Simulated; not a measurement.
Computed with DFT PBE, scalar-relativistic, plane waves, PAW. Settings: cutoff 420 eV, Γ-centred meshes spaced at most about 0.3 Å⁻¹, and about 0.25 Å⁻¹ or finer for metals (2π included), Gaussian smearing. No spin polarisation.

Each guess is relaxed in cell and atoms at zero pressure, on a coarse mesh first where it starts far from rest and then on a converged one. The steps can't lower the symmetry of the start, but it can rise. Energies are static (0 K, no zero-point motion).

Two unrelaxed guesses for BaTaH4:

Guess 1.

```xyz
6
Lattice="3.2666 0.0000 0.0000 0.0000 3.8346 0.0000 0.0000 0.0000 6.0615" Properties=species:S:1:pos:R:3 pbc="T T T"
Ba    0.0000    0.0000    5.8209
Ta    1.6333    0.0000    3.3394
H     0.0000    1.9173    4.1286
H     1.6333    1.9173    0.7251
H     1.6333    1.9173    4.8208
H     0.0000    1.9173    2.3804
```

Guess 2.

```xyz
6
Lattice="4.7946 0.0000 0.0000 0.0000 4.7946 0.0000 0.0000 0.0000 3.5533" Properties=species:S:1:pos:R:3 pbc="T T T"
Ba    2.3973    2.3973    0.0000
Ta    0.0000    0.0000    1.7766
H     0.6877    0.0000    0.0000
H     4.1069    0.0000    0.0000
H     0.0000    4.1069    0.0000
H     0.0000    0.6877    0.0000
```

Question: Where do they end, and which end is lower?

Answer: Guess 2 ends lower, by 0.35 eV/atom. Guess 1: Pmm2 at 12.7 Å³/atom → Pmm2 at 11.2 Å³/atom; Guess 2: P4/mmm at 13.6 Å³/atom → P4/mmm at 12.1 Å³/atom. Counting H atoms around Ba and Ta (those within 1.25 times the shortest such distance or 1.15 times the sum of covalent radii, 1.27 where that leaves under three; a plus sign parts nearer from farther groups), the end of guess 1 has Ba 4+6, Ta 2+8 and the end of guess 2 has Ba 8, Ta 8. End of guess 1. Conventional cell: a = 3.003 Å, b = 3.275 Å, c = 6.816 Å. Around Ba lie 4 H at 2.37 Å, 6 H at 2.85–2.91 Å, 2 Ba at 3.00 Å, 2 H at 3.15 Å, 2 Ba at 3.28 Å and 4 Ta at 3.67–3.89 Å; Ta is surrounded by 2 H at 2.06 Å, 4 H at 2.28 Å, 4 H at 2.48 Å, 2 Ta at 3.00 Å, 2 H at 3.09 Å, 2 Ta at 3.28 Å, 4 Ba at 3.67–3.89 Å and 4 H at 3.87 Å; H on its first site has 1 H at 1.62 Å, 2 H at 1.87 Å and 4 Ta at 2.28 Å; 3 more sites not described. End of guess 2. Conventional cell: a = 4.960 Å, c = 2.944 Å. Ba has 8 H at 2.72 Å, 2 Ba at 2.94 Å and 8 Ta at 3.80 Å; Ta has 8 H at 2.01 Å, 2 Ta at 2.94 Å and 8 Ba at 3.80 Å; around H lie 2 H at 1.94 Å, 2 Ta at 2.01 Å, 1 H at 2.21 Å and 2 Ba at 2.72 Å.

Ends held by symmetry can be saddle points. Even the lowest of the cells shown lies +0.07 eV/atom against the elements. These runs have no spin–orbit coupling, which can matter for Ta. With hydrogen, zero-point motion can shift such differences by 10 meV/atom or more. Some candidate types were left out of the draw beforehand, so a known form may be missing.
